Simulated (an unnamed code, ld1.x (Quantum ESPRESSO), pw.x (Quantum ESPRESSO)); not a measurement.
# What a changed setting does to a pw.x run (diamond Se)

Potential: ultrasoft, ld1.x (Quantum ESPRESSO) 7.5, PBE; core [Ar] 3d10, reference 4s2 4p4; waves: 4s (bound): rcut 1.05, rcutus 1.30 bohr; 4s channel at -0.35 Ry: rcut 1.05, rcutus 1.30 bohr; 4p (bound): rcut 1.40, rcutus 1.64 bohr; 4p channel at 4.75 Ry: rcut 1.40, rcutus 1.64 bohr; 4d channel at 0.05 Ry: rc 2.10 bohr; local part: the d channel; core correction: none; augmentation: built from norm-conserving waves at rcut, not smoothed further.

The reference run (k-mesh 8³, cutoffs 55/600 Ry, Fermi–Dirac 0.01 Ry, mixing_beta 0.4, conv_thr 1e-9, no spin) gives 0.28 GPa at 31.707 Å³/atom, where all-electron LAPW gives 0.07 GPa. This run, with its own iteration cap, changes ecutwfc to 8, a wrong or extreme entry chosen on purpose.

```
&control
  calculation='scf', prefix='x', pseudo_dir='./', outdir='./tmp', tstress=.true., disk_io='none'
/
&system
  ibrav=0, nat=2, ntyp=1, ecutwfc=8, ecutrho=600, nbnd=14,
  occupations='smearing', smearing='fd', degauss=0.01
/
&electrons
  conv_thr=1e-09, mixing_beta=0.4, electron_maxstep=70
/
ATOMIC_SPECIES
Se 1.0 Se.UPF
CELL_PARAMETERS angstrom
  0.00000000 3.16508262 3.16508262
  3.16508262 0.00000000 3.16508262
  3.16508262 3.16508262 0.00000000
ATOMIC_POSITIONS crystal
Se 0.0000 0.0000 0.0000
Se 0.2500 0.2500 0.2500
K_POINTS automatic
8 8 8 0 0 0
```

```bash
pw.x < Se.scf.in > Se.scf.out
```

**Question.** How does the run end?

**Answer.** It converges in 7 iterations; the free energy moves by +5.89 eV/atom and the pressure by -33.71 GPa. The result is not a property of the crystal.

```
Message from routine setup:
     using ibrav=0 with symmetry is DISCOURAGED, use correct ibrav instead
     lattice parameter (alat)  =       8.4586  a.u.
     unit-cell volume          =     427.9389 (a.u.)^3
     number of electrons       =        12.00
     number of Kohn-Sham states=           14
     kinetic-energy cutoff     =       8.0000  Ry
     charge density cutoff     =     600.0000  Ry
     scf convergence threshold =      1.0E-09
     Exchange-correlation= PBE
     number of k points=    29  Fermi-Dirac smearing, width (Ry)=  0.0100
     iteration #  1     ecut=     8.00 Ry     beta= 0.40
     total energy              =     -36.85346559 Ry
     estimated scf accuracy    <       0.05107442 Ry
     iteration #  2     ecut=     8.00 Ry     beta= 0.40
     total energy              =     -36.85688955 Ry
     estimated scf accuracy    <       0.01284058 Ry
     iteration #  3     ecut=     8.00 Ry     beta= 0.40
     total energy              =     -36.85828387 Ry
     estimated scf accuracy    <       0.00055576 Ry
     iteration #  4     ecut=     8.00 Ry     beta= 0.40
     total energy              =     -36.85831982 Ry
     estimated scf accuracy    <       0.00000505 Ry
     iteration #  5     ecut=     8.00 Ry     beta= 0.40
     total energy              =     -36.85832640 Ry
     estimated scf accuracy    <       0.00000101 Ry
     iteration #  6     ecut=     8.00 Ry     beta= 0.40
     total energy              =     -36.85832857 Ry
     estimated scf accuracy    <          1.5E-09 Ry
     iteration #  7     ecut=     8.00 Ry     beta= 0.40
     the Fermi energy is     3.7359 ev
!    total energy              =     -36.85832972 Ry
     estimated scf accuracy    <          1.9E-10 Ry
     smearing contrib. (-TS)   =      -0.00914520 Ry
     The total energy is F=E-TS. E is the sum of the following terms:
     one-electron contribution =      -1.49113126 Ry
     hartree contribution      =       5.06540995 Ry
     xc contribution           =      -8.00075586 Ry
     ewald contribution        =     -32.42270735 Ry
     convergence has been achieved in   7 iterations
          total   stress  (Ry/bohr**3)                   (kbar)     P=     -334.31
     Message from routine punch:
     Nothing written, as per user request (disk_io='none')
```

The run took about 4.2 s on one core of a shared host (Neoverse-V1, 32 threads, 247 GiB, load 12).
